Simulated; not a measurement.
Bands of Ru

```yaml
crystal:
  lattice:
    - [0.00000, 1.90541, 1.90541]
    - [1.90541, 0.00000, 1.90541]
    - [1.90541, 1.90541, 0.00000]
  atoms:
    - { symbol: Ru, position: [0.00000, 0.00000, 0.00000] }
```

The structure comes from a relaxation in the same program, started in the fcc type, and has space group Fm-3m. Whether it is a known phase or the ground state wasn't checked.

Level of theory: DFT, r2SCAN, all-electron LAPW, scalar-relativistic.

Settings: a Γ-centred 16×16×16 k mesh, Fermi–Dirac smearing of 0.05 eV, basis error target 0.25 meV/atom, no spin polarisation.

Points in fractions of the reciprocal vectors of this cell: Γ (0, 0, 0), X (0.5, 0, 0.5), U (0.625, 0.25, 0.625), K (0.375, 0.375, 0.75), L (0.5, 0.5, 0.5), W (0.5, 0.25, 0.75). The path joins them by straight lines in the order Γ–X–U–K–Γ–L–W–X; legs that retrace an earlier one aren't tabulated. Energies are in eV from the Fermi level.

Q: Is there a gap?

A: none: bands cross the Fermi level, a metal.

Q: List the levels between -14 and 8 eV at the symmetry points.

A: 
Γ: -8.15, -2.63 (×3), -0.18 (×2)
X: -6.53, -6.05, 1.66, 2.25 (×2), 3.72
U: -5.58, -4.69, -1.55, 0.12, 1.49
K: -5.58, -4.69, -1.55, 0.12, 1.49
L: -6.23, -2.77 (×2), 1.03, 1.72 (×2)
W: -5.03, -3.55 (×2), -0.53, 2.25

Cost: the run behind this took 15 s of wall time on one thread (processor not recorded). Command: `dft run input.yaml --threads 1 --pin off --max-ram 2048MiB --backend cpu --events-out ev --progress --plain --runs-dir out`. The program was a development build.
